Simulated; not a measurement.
Molecular dynamics on a 2×2×1 supercell (16 atoms) of TlGaSe2 (ordering on rocksalt), relaxed with r2SCAN. Forces come from r2SCAN in a plane-wave code: a Nosé-Hoover thermostat at fixed volume, 2200 K, steps of 1 fs. Computed, non-magnetic; the trajectory is short and the cell small, so nothing here is a converged average. The structure comes from a prototype and may be hypothetical.

```yaml
crystal:
  lattice:
    - [8.3331195811, 0.0, 0.0]
    - [0.0, 8.3331195811, 0.0]
    - [0.0, 0.0, 5.5918656613]
  atoms:
    - { symbol: Tl, position: [0.0, 0.0, 0.0] }
    - { symbol: Se, position: [0.0, 0.0, 0.5] }
    - { symbol: Ga, position: [0.25, 0.25, 0.5] }
    - { symbol: Se, position: [0.25, 0.25, 0.0] }
    - { symbol: Tl, position: [0.0, 0.5, 0.0] }
    - { symbol: Se, position: [0.0, 0.5, 0.5] }
    - { symbol: Ga, position: [0.25, 0.75, 0.5] }
    - { symbol: Se, position: [0.25, 0.75, 0.0] }
    - { symbol: Tl, position: [0.5, 0.0, 0.0] }
    - { symbol: Se, position: [0.5, 0.0, 0.5] }
    - { symbol: Ga, position: [0.75, 0.25, 0.5] }
    - { symbol: Se, position: [0.75, 0.25, 0.0] }
    - { symbol: Tl, position: [0.5, 0.5, 0.0] }
    - { symbol: Se, position: [0.5, 0.5, 0.5] }
    - { symbol: Ga, position: [0.75, 0.75, 0.5] }
    - { symbol: Se, position: [0.75, 0.75, 0.0] }
kpoints:
  mp_grid: { grid: [2, 2, 2] }
hamiltonian:
  xc: r2scan
scf:
  occupations: { method: fermi_dirac, width: 0.19 }
md:
  ensemble: nvt_nose_hoover
  temperature: 2200
  timestep: 1.0
  n_steps: 40
  initial_velocities: maxwell_boltzmann
  seed: 7103
```

Run as `dft run input.yaml --threads 4 --pin off --max-ram 3686MiB --backend cpu --events-out ev --progress --plain --runs-dir out`. It ended after 7.6 min on 4 threads of Arm Neoverse V1 (shared host), load about 0.8 per core; peak host memory 2.7 GiB.

| step | t (fs) | T (K) | free energy F from step 0 (meV/atom) | kinetic energy (meV/atom) | largest force (eV/Å) |
| --- | --- | --- | --- | --- | --- |
| 0 | 0 | 2200 | 0.0 | 266.6 | 0.00 |
| 1 | 1 | 2199 | 0.1 | 266.5 | 0.06 |
| 2 | 2 | 2198 | 0.3 | 266.3 | 0.13 |
| 3 | 3 | 2195 | 0.6 | 266.0 | 0.20 |
| 4 | 4 | 2191 | 1.1 | 265.5 | 0.26 |
| 5 | 5 | 2185 | 1.8 | 264.8 | 0.33 |
| 6 | 6 | 2179 | 2.6 | 264.0 | 0.40 |
| 7 | 7 | 2171 | 3.5 | 263.1 | 0.46 |
| 8 | 8 | 2162 | 4.6 | 262.0 | 0.53 |
| 9 | 9 | 2152 | 5.8 | 260.8 | 0.60 |
| 10 | 10 | 2141 | 7.2 | 259.4 | 0.66 |
| 11 | 11 | 2128 | 8.7 | 257.9 | 0.73 |
| 12 | 12 | 2115 | 10.4 | 256.3 | 0.80 |
| 13 | 13 | 2100 | 12.2 | 254.4 | 0.86 |
| 14 | 14 | 2083 | 14.2 | 252.5 | 0.92 |
| 15 | 15 | 2066 | 16.3 | 250.3 | 0.99 |
| 16 | 16 | 2047 | 18.6 | 248.1 | 1.05 |
| 17 | 17 | 2027 | 21.1 | 245.6 | 1.11 |
| 18 | 18 | 2006 | 23.7 | 243.0 | 1.17 |
| 19 | 19 | 1983 | 26.5 | 240.3 | 1.23 |
| 20 | 20 | 1959 | 29.4 | 237.4 | 1.28 |
| 21 | 21 | 1934 | 32.5 | 234.4 | 1.34 |
| 22 | 22 | 1908 | 35.7 | 231.2 | 1.39 |
| 23 | 23 | 1880 | 39.1 | 227.8 | 1.45 |
| 24 | 24 | 1851 | 42.6 | 224.3 | 1.50 |
| 25 | 25 | 1821 | 46.3 | 220.7 | 1.55 |
| 26 | 26 | 1790 | 50.1 | 217.0 | 1.60 |
| 27 | 27 | 1758 | 54.1 | 213.1 | 1.65 |
| 28 | 28 | 1726 | 58.1 | 209.1 | 1.69 |
| 29 | 29 | 1692 | 62.3 | 205.0 | 1.74 |
| 30 | 30 | 1657 | 66.6 | 200.8 | 1.79 |
| 31 | 31 | 1622 | 71.0 | 196.5 | 1.86 |

The temperature goes from 2200 K to 1622 K in 31 fs. The thermostat hasn't had time to restore it. By the last step the atoms have moved 0.23 Å in the root mean square, the drift of the whole cell taken out, 0.39 Å at most. The job's limit cut the run after 31 of 40 steps.

Positions (Å) and forces (eV/Å) at step 31:
```
Tl  -0.124   0.015  -0.102     0.735  -0.632  -0.342
Se  -0.132   0.272   2.661     0.425  -0.712   0.668
Ga   2.344   2.129   2.550    -0.269   0.145   1.838
Se   2.161   2.038   0.270    -0.518   0.049  -1.745
Tl   0.047   4.164   0.008    -0.041  -0.111  -1.050
Se  -0.116   3.965   2.636    -0.021   0.242   1.493
Ga   2.306   6.538   2.615    -0.198  -0.300   0.178
Se   2.031   6.113  -0.032     0.222   0.745  -0.032
Tl   4.070   0.028  -0.041     0.538  -0.383   0.076
Se   4.191   0.073   2.797     0.145  -0.094  -0.168
Ga   6.207   2.011   2.789     0.425   0.314  -0.065
Se   6.481   2.035   0.077    -1.725   0.561  -0.228
Tl   4.126   4.092   0.160     0.470   0.173  -0.209
Se   4.103   4.221   2.952     0.211   0.009  -0.213
Ga   6.323   6.186   2.757     0.277  -0.166   0.043
Se   6.382   6.200   0.178    -0.673   0.160  -0.245
```
